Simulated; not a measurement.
All numbers below come from an electronic-structure code, DFT PBE, scalar-relativistic, plane waves, PAW. All cells share a 420 eV cutoff and Γ-centred k meshes spaced about 0.3 Å⁻¹ or finer (0.25 for metals, 2π included). No spin polarisation.

Relaxed structures of Be2SeO4, with energies over the first row. Coordination counts O atoms around Be and Se (those within 1.25 times the shortest such distance or 1.15 times the sum of covalent radii; a plus sign parts nearer from farther groups; a slash parts the counts of unlike sites).

| # | form | sites | V (Å³/atom) | coordination | ΔE (meV/atom) |
| --- | --- | --- | --- | --- | --- |
| 1 | Pmn2_1 | Be 4b; Se 2a; O 4b, 2a, 2a | 11.9 | Be 1+3, Se 3 | 0 |
| 2 | Cm | Be 2a, 2a; Se 2a; O 2a, 2a, 2a, 2a | 10.1 | Be 2+2/4, Se 1+2+2 | 43 |
| 3 | C2/m | Be 4i; Se 2a; O 4i, 4i | 9.7 | Be 4, Se 6 | 52 |

A further structure, relaxed alike:

```
Be Se O
1.0
    -2.16855    2.16855    3.84712
     2.16855   -2.16855    3.84712
     2.16855    2.16855   -3.84712
Be Se O
2 1 4
Cartesian
  0.0000 2.1685 1.9236
  0.0000 0.0000 3.8471
  0.0000 0.0000 0.0000
  1.0484 1.3692 0.9450
  -0.7994 1.1202 2.9021
  1.1202 0.7994 4.7921
  2.9679 1.0484 -0.9450
```

Q: Where does it fall in the ranking, and at what energy?

A: It is the highest, 134 meV/atom above row 1, with space group I-4 (No. 82) and 10.3 Å³/atom. Counting O atoms around Be and Se, this cell has Be 4, Se 4 and row 1 has Be 1+3, Se 3. Be on its first site has 4 O at 1.64 Å; Be on its second site has 4 O at 1.67 Å; around Se lie 4 O at 1.97 Å; O has 2 Be at 1.64–1.67 Å and 1 Se at 1.97 Å.

No dispersion correction is applied, so the spacing and binding between layers, chains or molecules are poorly described (Pmn2_1), and this can change margins and order among such cells. With atoms moved at random, row 2 (by 7 meV/atom) and row 3 (by 90 meV/atom) fell into a lower structure. Row 1 and the further cell had no clear such test and can be saddle points.

Time and hardware: 4 of the runs behind this (PBE cell relaxation; inputs of 7 to 14 atoms) took 2.9 to 14 min of wall time each, on one thread of Arm Neoverse N1. Launch command: `dft run input.yaml --threads 1 --pin off --max-ram 2560MiB --backend cpu --events-out ev --progress --plain --runs-dir out`. The hosts were shared, and the program was a development build.
